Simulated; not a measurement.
All numbers below come from an electronic-structure code, DFT PBE, scalar-relativistic, plane waves, PAW. All cells share a 420 eV cutoff and Γ-centred k meshes spaced about 0.3 Å⁻¹ or finer (0.25 for metals, 2π included). No spin polarisation.

These relaxed cells of Zr3W all derive from the bcc lattice, more or less distorted, and differ in how Zr and W are arranged on its sites.

Cell 1.

```
Zr W
1.0
     1.67079   -2.49863    0.00000
     1.67079    2.49863    0.00000
     0.00000    0.00000   10.00785
Zr W
3 1
Direct
  0.50000 0.50000 0.77672
  0.00000 0.00000 0.50000
  0.50000 0.50000 0.22328
  0.00000 0.00000 0.00000
```

Cell 2.

```
Zr W
1.0
     3.51807    0.00000    0.00000
     0.00000    4.78453    0.00000
     0.00000    0.00000    4.93706
Zr W
3 1
Direct
  0.50000 0.00000 0.44217
  0.00000 0.50000 0.37347
  0.50000 0.50000 0.89833
  0.00000 0.00000 0.96602
```

Cell 3.

```
Zr W
1.0
     0.00000    3.45069    3.45069
     3.45069    0.00000    3.45069
     3.45069    3.45069    0.00000
Zr W
3 1
Direct
  0.25000 0.25000 0.25000
  0.75000 0.75000 0.75000
  0.50000 0.50000 0.50000
  0.00000 0.00000 0.00000
```

Problem. Which ordering is lowest in energy, and how far above it lie the others?

Solution. Cell 1 (Cmmm) is lowest; cell 3 (Fm-3m) lies 23 meV/atom higher and cell 2 (Pmm2) lies 36 meV/atom higher. Cell 1, 20.9 Å³/atom, no gap on its mesh: Zr on a site of symmetry mm2 has 2 W at 2.79 Å, 4 Zr at 3.01 Å, 4 Zr at 3.23–3.34 Å, 2 W at 3.35 Å and 2 Zr at 3.73 Å; Zr on a site of symmetry mmm has 4 Zr at 3.01 Å, 6 Zr at 3.23–3.34 Å and 4 Zr at 3.73 Å; W has 4 Zr at 2.79 Å, 4 W at 3.01 Å, 2 W at 3.34 Å and 4 Zr at 3.35 Å. Cell 3, 20.5 Å³/atom, no gap on its mesh: Zr on a site of symmetry -43m is surrounded by 4 W at 2.99 Å, 4 Zr at 2.99 Å and 6 Zr at 3.45 Å; Zr on a site of symmetry m-3m is surrounded by 8 Zr at 2.99 Å and 6 W at 3.45 Å; W is surrounded by 8 Zr at 2.99 Å and 6 Zr at 3.45 Å. Cell 2, 20.8 Å³/atom, no gap on its mesh: around Zr on its first site lie 2 W at 2.94 Å, 4 Zr at 2.99 Å, 2 W at 3.13 Å, 2 Zr at 3.29 Å and 4 Zr at 3.52–3.60 Å; Zr on its second site is surrounded by 8 Zr at 2.93–3.13 Å, 2 W at 3.13 Å, 2 Zr at 3.52 Å and 2 W at 3.78 Å; Zr on its third site is surrounded by 2 Zr at 2.93 Å, 4 W at 2.99 Å, 4 Zr at 3.13–3.29 Å and 4 Zr at 3.52–3.60 Å; around W lie 10 Zr at 2.94–3.13 Å, 2 W at 3.52 Å and 2 Zr at 3.78 Å.

For metals, differences of a few meV/atom aren't resolved. Spin–orbit coupling, which can matter for W, is left out. Trial moments fell under 0.15 μB along the way in Cmmm, Pmm2 and Fm-3m; another start might hold them. Cells relaxed within their symmetry can be saddle points. Other orderings may lie lower. Some candidate types were left out of the draw beforehand, so a known form may be missing.

Wall times, where recorded: PBE single point (3 runs, 4 atoms), 11 to 69 s each; PBE cell relaxation (4 runs, 4 to 8 atoms), 62 s to 11 min each. They ran on one thread of Intel Xeon at 2.5 GHz (Skylake/Cascade Lake). Launch command: `dft run input.yaml --threads 1 --pin off --max-ram 2560MiB --backend cpu --events-out ev --progress --plain --runs-dir out`. The times give a sense of scale, and aren't a controlled comparison. The hosts were shared, so the times are rough. The program was a development build.
